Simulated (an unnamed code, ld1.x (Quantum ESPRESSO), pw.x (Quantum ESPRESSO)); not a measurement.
# From atom to crystal: PAW potential for Nb (Z = 41)

niobium, PAW, made with ld1.x (Quantum ESPRESSO) 7.5 (PBE, scalar-relativistic). Core [Ar] 3d10, reference 4s2 4p6 4d4 5s1 5p0. Waves: 4s (bound): rcut 1.90, rcutus 2.15 bohr; 5s (bound): rcut 1.90, rcutus 2.15 bohr; 4p (bound): rcut 1.75, rcutus 1.95 bohr; 5p (bound, empty): rcut 1.75, rcutus 1.95 bohr; 4d (bound): rcut 1.70, rcutus 1.95 bohr; 4d channel at 1.95 Ry: rcut 1.70, rcutus 1.95 bohr. Local part: all-electron potential smoothed inside 1.55 bohr (lloc = -1). Core correction: none. Augmentation charge: BESSEL, radius 1.70 bohr.

Atomic tests: ghost test: ghost state, extra bound levels that the all-electron valence spectrum of the same l lacks: d at -14.4 eV (p not tested); a true bound ghost makes a file unfit for plane-wave use (spherical-Bessel basis up to 400 Ry, 20 bohr box); largest excitation error: -104 meV (all-electron minus pseudo) for 4s2 4p6 4d4 5s0 5p0, out of 7 test configurations; lowest eigenvalue of the overlap operator: -0.03 (p channel); it is negative, so in a basis up to 400 Ry S is not positive definite.

Crystal test: bcc Nb in pw.x 7.5, no spin, 14³ k-points, Fermi–Dirac smearing 0.01 Ry, cutoffs 40/320 Ry. The lattice is a test structure that the element need not adopt, and mesh and smearing are coarse.

pw.x input:

```
&control
  calculation='scf', prefix='x', pseudo_dir='./', outdir='./tmp', tstress=.true., disk_io='none'
/
&system
  ibrav=0, nat=1, ntyp=1, ecutwfc=40, ecutrho=320, nbnd=14,
  occupations='smearing', smearing='fd', degauss=0.01
/
&electrons
  conv_thr=1e-09, mixing_beta=0.4, electron_maxstep=70
/
ATOMIC_SPECIES
Nb 1.0 Nb.UPF
CELL_PARAMETERS angstrom
  -1.65641822 1.65641822 1.65641822
  1.65641822 -1.65641822 1.65641822
  1.65641822 1.65641822 -1.65641822
ATOMIC_POSITIONS crystal
Nb 0.0000 0.0000 0.0000
K_POINTS automatic
14 14 14 0 0 0
```

```bash
pw.x < Nb.scf.in > Nb.scf.out
```

Question: How does the run end?

Answer: Failed (cdiaghg: S matrix not positive definite). The atomic test gives a lowest overlap eigenvalue of -0.03 in the p channel. Note: ghost state, extra bound levels that the all-electron valence spectrum of the same l lacks: d at -14.4 eV (p not tested). A true bound ghost makes a file unfit for plane-wave use. Its overlap operator is not positive definite. The log shows:

```
Message from routine setup:
     using ibrav=0 with symmetry is DISCOURAGED, use correct ibrav instead
     lattice parameter (alat)  =       5.4216  a.u.
     unit-cell volume          =     122.6780 (a.u.)^3
     number of electrons       =        13.00
     number of Kohn-Sham states=           14
     kinetic-energy cutoff     =      40.0000  Ry
     charge density cutoff     =     320.0000  Ry
     scf convergence threshold =      1.0E-09
     Exchange-correlation= SLA  PW   PBX  PBC
     number of k points=   104  Fermi-Dirac smearing, width (Ry)=  0.0100
     iteration #  1     ecut=    40.00 Ry     beta= 0.40
     total energy              =    -334.26188684 Ry
     estimated scf accuracy    <       0.08901540 Ry
     iteration #  2     ecut=    40.00 Ry     beta= 0.40
     total energy              =    -334.26826937 Ry
     estimated scf accuracy    <       0.01111852 Ry
     iteration #  3     ecut=    40.00 Ry     beta= 0.40
     total energy              =    -334.27191667 Ry
     estimated scf accuracy    <       0.00314130 Ry
     iteration #  4     ecut=    40.00 Ry     beta= 0.40
     total energy              =    -334.27227993 Ry
     estimated scf accuracy    <       0.00087353 Ry
     iteration #  5     ecut=    40.00 Ry     beta= 0.40
     total energy              =    -334.27240709 Ry
     estimated scf accuracy    <       0.00005059 Ry
     iteration #  6     ecut=    40.00 Ry     beta= 0.40
     total energy              =    -334.27243452 Ry
     estimated scf accuracy    <       0.00005456 Ry
     iteration #  7     ecut=    40.00 Ry     beta= 0.40
     total energy              =    -334.27243860 Ry
     estimated scf accuracy    <       0.00000002 Ry
     iteration #  8     ecut=    40.00 Ry     beta= 0.40
     Error in routine cdiaghg (55):
     S matrix not positive definite
```
